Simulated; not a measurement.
All numbers below come from DFT PBE, scalar-relativistic, plane waves, PAW. Settings: cutoff 420 eV, Γ-centred meshes spaced at most about 0.3 Å⁻¹ (2π included), Gaussian smearing. No spin polarisation.

These are static total energies at zero pressure.

Compare these two cells of Al3GaSb4, each relaxed at this level.

A.

```
CELL_PARAMETERS angstrom
-3.11124 3.11124 6.22252
3.11124 -3.11124 6.22252
3.11124 3.11124 -6.22252
ATOMIC_POSITIONS crystal
Al 0.50000 0.50000 0.00000
Al 0.25000 0.75000 0.50000
Al 0.75000 0.25000 0.50000
Ga 0.00000 0.00000 0.00000
Sb 0.62521 0.62521 0.50046
Sb 0.12474 0.12474 0.49954
Sb 0.87526 0.37479 0.00000
Sb 0.37479 0.87526 0.00000
```

B.

```
CELL_PARAMETERS angstrom
6.22270 0.00000 0.00000
0.00000 6.22270 0.00000
0.00000 0.00000 6.22270
ATOMIC_POSITIONS crystal
Al 0.50000 0.50000 0.00000
Al 0.50000 0.00000 0.50000
Al 0.00000 0.50000 0.50000
Ga 0.00000 0.00000 0.00000
Sb 0.74991 0.74991 0.25009
Sb 0.74991 0.25009 0.74991
Sb 0.25009 0.74991 0.74991
Sb 0.25009 0.25009 0.25009
```

Question: Which arrangement of the elements on these sites is preferred, and by what margin?

Answer: They are level within the accuracy (under 1 meV/atom apart). The two share one framework of sites and differ in which element sits where. A has Al and Ga ordered on zinc blende sites, space group I-42m (No. 121), 30.1 Å³/atom and a gap of 0.74 eV on its mesh; B has Al and Ga ordered on zinc blende sites, space group P-43m (No. 215), 30.1 Å³/atom and a gap of 0.41 eV. Counting Sb atoms around Al and Ga (those within 1.25 times the shortest such distance or 1.15 times the sum of covalent radii, 1.27 where that leaves under three), A and B both have Al 4, Ga 4. In A, Al on a site of symmetry -42m is surrounded by 4 Sb at 2.70 Å; around Ga lie 4 Sb at 2.69 Å; around Sb lie 1 Ga at 2.69 Å and 3 Al at 2.69–2.70 Å; 1 more site not described. In B, Al has 4 Sb at 2.69 Å; Ga is surrounded by 4 Sb at 2.70 Å; around Sb lie 3 Al at 2.69 Å and 1 Ga at 2.70 Å. Both come from invented guesses. Shaken at random and relaxed again, A came back. Shaken at random and relaxed again, B came back. Checks on A: no imaginary mode on a 2×2×2 q mesh. Checks on B: no imaginary mode at Γ (other wave vectors untested).

These runs have no spin–orbit coupling, which can matter for Sb. Kohn–Sham gaps at this level usually fall short of measured ones. The missing spin–orbit coupling can work the other way here.
